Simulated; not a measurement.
## Quadrupolar parameters in ZrO2

The cell is a refined structure from the COD, its atoms then relaxed with PBE in this cell.

```
Zr O
1.0
     5.07006    0.00000    0.00000
     0.00000    5.20950    0.00000
    -0.76295    0.00000    5.14120
Zr O
4 8
Cartesian
  1.2433 0.2093 1.0829
  3.4453 2.8141 1.4877
  3.0638 5.0002 4.0583
  0.8618 2.3954 3.6535
  0.1803 1.8829 1.6424
  4.5083 4.4877 0.9282
  4.1269 3.3266 3.4988
  -0.2012 0.7218 4.2130
  1.8866 3.9610 2.4937
  2.8019 1.3562 0.0769
  2.4205 1.2485 2.6475
  1.5052 3.8533 5.0643
```

Atoms are numbered from 1 in the order listed; like atoms form one site, named after its first atom.

Computed with an electronic-structure code: DFT, r2SCAN, plane waves and PAW, scalar-relativistic, 500 eV cutoff, Γ-centred 4×4×4 k-points, Fermi–Dirac smearing 0.02 eV.

Conventions: |V_zz| ≥ |V_yy| ≥ |V_xx|, η = (V_xx − V_yy)/V_zz, C_Q = eQV_zz/h. Directions are in the Cartesian axes of the cell vectors above, for the atom listed; none is given where the gradient is under 0.02 or η is above 0.95.

| site | first atom | first shell | V_zz (10²¹ V/m²) | η | direction of V_zz (x, y, z) |
| --- | --- | --- | --- | --- | --- |
| Zr | 1 | 7 O at 2.04–2.22 Å | 7.18 | 0.32 | -0.44 0.03 0.90 |
| O5 | 5 | 3 Zr at 2.04–2.18 Å | 1.47 | 0.96 | – |
| O9 | 9 | 4 Zr at 2.13–2.22 Å | -1.40 | 0.62 | 0.22 0.36 0.91 |

At this cell the r2SCAN pressure is 6 GPa, so with r2SCAN the cell would grow if it were relaxed. Without spin–orbit coupling (the program notes it for Zr) the gradients can shift by some per cent, and by up to a factor of two, as the program warns. Where η is near 1 the sign of V_zz means little.

Cost: the run behind this (12 atoms in its input) took 50 s of wall time on one thread of Arm Neoverse V1. The command was `dft run input.yaml --threads 1 --pin off --max-ram 2560MiB --backend cpu --events-out ev --progress --plain --runs-dir out`. The host was shared, and the program was a development build.
